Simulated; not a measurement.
Bi6O: competing structures

These are results of DFT PBE, scalar-relativistic, plane waves, PAW, not measurements. Settings: cutoff 420 eV, Γ-centred meshes spaced at most about 0.3 Å⁻¹, and about 0.25 Å⁻¹ or finer for metals (2π included), Gaussian smearing. No spin polarisation.

The zero of energy is the elements' standard structures at the same level (O₂ as a molecule); no fitted shifts are applied.

All energies are static (0 K, no zero-point motion). The comparison covers the computed candidates alone. For metals, differences of a few meV/atom aren't resolved. Spin–orbit coupling, which can matter for Bi, is left out.

Invented guesses were relaxed alike, and ends that match in structure were merged. ΔE counts from the first row. Coordination counts Bi atoms around O (those within 1.25 times the shortest such distance or 1.15 times the sum of covalent radii, 1.27 where that leaves under three; the shortest distance is added where it exceeds 1.18 times the sum of covalent radii). The ends were matched against large subsets of the Crystallography Open Database and the Materials Project, so a missing match doesn't prove that a structure is unreported.

```csv
#,reached from,type and space group,atoms,Å³/atom,coordination,ΔE (meV/atom),gap on mesh (eV),in databases
1,a cell proposed by chemical analogy,R-3 (No. 148),7,27.7,O 6 from 2.7 Å,0,0.00,no match
2,Ti6O type (P-31m),P-31m (No. 162),7,27.9,O 6 from 2.6 Å,3,0.00,no match
3,a cell proposed by chemical analogy,P-3m1 (No. 164),7,30.7,O 2,20,0.00,no match
4,a cell proposed by chemical analogy,P4/mmm (No. 123),7,27.9,O 6 from 2.5 Å,21,0.00,no match
5,random cell,P6/mmm (No. 191),7,33.8,O 2,138,0.00,no match
```

The first two are tied within the noise. The first: Space group R-3 (No. 148), trigonal, a = 6.244 Å, c = 17.206 Å. Bi is surrounded by 1 O at 2.67 Å, 10 Bi at 3.39–3.66 Å and 2 Bi at 3.88 Å; around O lie 6 Bi at 2.67 Å. Its energy over the elements is −0.04 eV/atom. A negative formation energy is needed for stability but isn't enough: competing phases decide. An observed structure of this formula, if there is one, may be missing.

```
CELL_PARAMETERS angstrom
3.12204 1.80251 5.73522
-3.12204 1.80251 5.73522
0.00000 -3.60502 5.73522
ATOMIC_POSITIONS crystal
Bi 0.55479 0.92041 0.27215
Bi 0.27215 0.55479 0.92041
Bi 0.92041 0.27215 0.55479
Bi 0.07959 0.72784 0.44521
Bi 0.72784 0.44521 0.07959
Bi 0.44521 0.07959 0.72784
O 0.00000 0.00000 0.00000
```

The second: Space group P-31m (No. 162), trigonal, a = 6.210 Å, c = 5.851 Å. Around Bi lie 1 O at 2.65 Å and 12 Bi at 3.33–3.87 Å; around O lie 6 Bi at 2.65 Å. Counting Bi atoms around O, the first has O 6 from 2.7 Å and the second has O 6 from 2.6 Å. Cells relaxed within their symmetry can be saddle points.

```cif
data_structure
_symmetry_space_group_name_H-M 'P 1'
_symmetry_Int_Tables_number 1
_cell_length_a 6.2103
_cell_length_b 6.2103
_cell_length_c 5.8509
_cell_angle_alpha 90.000
_cell_angle_beta 90.000
_cell_angle_gamma 120.000
_cell_volume 195.42
loop_
_atom_site_label
_atom_site_type_symbol
_atom_site_fract_x
_atom_site_fract_y
_atom_site_fract_z
_atom_site_occupancy
Bi1 Bi 0.35968 0.00000 0.24230 1
Bi2 Bi 0.00000 0.35968 0.24230 1
Bi3 Bi 0.64032 0.64032 0.24230 1
Bi4 Bi 0.00000 0.64032 0.75770 1
Bi5 Bi 0.64032 0.00000 0.75770 1
Bi6 Bi 0.35968 0.35968 0.75770 1
O1 O 0.00000 0.00000 0.00000 1
```
